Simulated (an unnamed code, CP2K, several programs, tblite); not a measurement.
Energy against volume for an ordered 4-atom cell of Ga2AsN on the zincblende lattice (R3m), at fixed shape and fractional coordinates, computed by several methods (PBE and r2SCAN, where shown, with plane waves in the unnamed code); the cell shown is that of r2SCAN. With free coordinates or axes held, a curve is too stiff, and on another method's shape its minimum isn't the method's own volume. The symmetry is R3m (No. 160, trigonal); a = 3.593 Å, c = 17.950 Å in the conventional setting, 16.72 Å³ an atom. N has 4 Ga at 1.95–2.14 Å; As has 4 Ga at 2.33–2.44 Å; Ga has 3 N at 2.14 Å and 1 As at 2.44 Å; Ga has 1 N at 1.95 Å and 3 As at 2.33 Å. No spin polarisation. The prototype was imposed, so other structures may be more stable. Energies count from each curve's lowest point; fits are third-order Birch-Murnaghan.

Space group R3m:H (No. 160). a = 3.593 Å, b = 3.593 Å, c = 17.950 Å, α = 90.00°, β = 90.00°, γ = 120.00°
```json
{"atom": "N", "site": "3a", "symmetry": "3m", "x": "0.6667", "y": "0.3333", "z": "0.3325"}
{"atom": "As", "site": "3a", "symmetry": "3m", "x": "0.3333", "y": "0.6667", "z": "0.1647"}
{"atom": "Ga", "site": "3a", "symmetry": "3m", "x": "0.3333", "y": "0.6667", "z": "0.0288"}
{"atom": "Ga", "site": "3a", "symmetry": "3m", "x": "0.6667", "y": "0.3333", "z": "0.2240"}
```

PBE/SZV (CP2K), on the shape of the cell shown:
```csv
V (Å³/atom),E (meV/atom)
14.715,261.16
15.719,128.27
16.722,41.75
17.725,3.06
18.729,0.00
```
The lowest point is an end point, so the minimum isn't bracketed.

GFN1-xTB (tblite), on the shape of the cell shown, as a cluster of 108 atoms at the zone centre:
```csv
V (Å³/atom),E (meV/atom)
14.715,311.22
15.719,153.62
16.722,59.65
17.725,12.43
18.729,0.00
```
The lowest point is an end point, so the minimum isn't bracketed.

PBE/DZVP (CP2K), on the shape of the cell shown:
```tsv
V (Å³/atom)	E (meV/atom)
14.715	178.31
15.719	78.64
16.722	18.08
17.725	0.00
18.729	12.60
```
The points scatter about a smooth fit, so no fit is quoted.

PBE, on the shape of its own relaxed cell:
```
V (Å³/atom)  E (meV/atom)
     16.341         20.10
     16.863          4.73
     17.384          0.00
     17.906          4.22
     18.427         15.96
```
V₀ = 17.38 Å³ an atom and B₀ = 91 GPa.

light PBE (260 eV, its own mesh), on the shape of the cell shown:
```tsv
V (Å³/atom)	E (meV/atom)
15.384	87.75
16.053	27.07
16.722	10.08
17.391	5.82
18.060	0.00
18.729	29.13
```
The points scatter about a smooth fit, as a low cutoff and a light mesh can make them, so no fit is quoted.

Wall-clock times, where recorded: PBE single point in the unnamed code (11 runs, 4 atoms), 1 to 2.6 s each on 2 threads. They ran on Arm Neoverse V2. The hosts were shared with other jobs. The unnamed code was a development build.
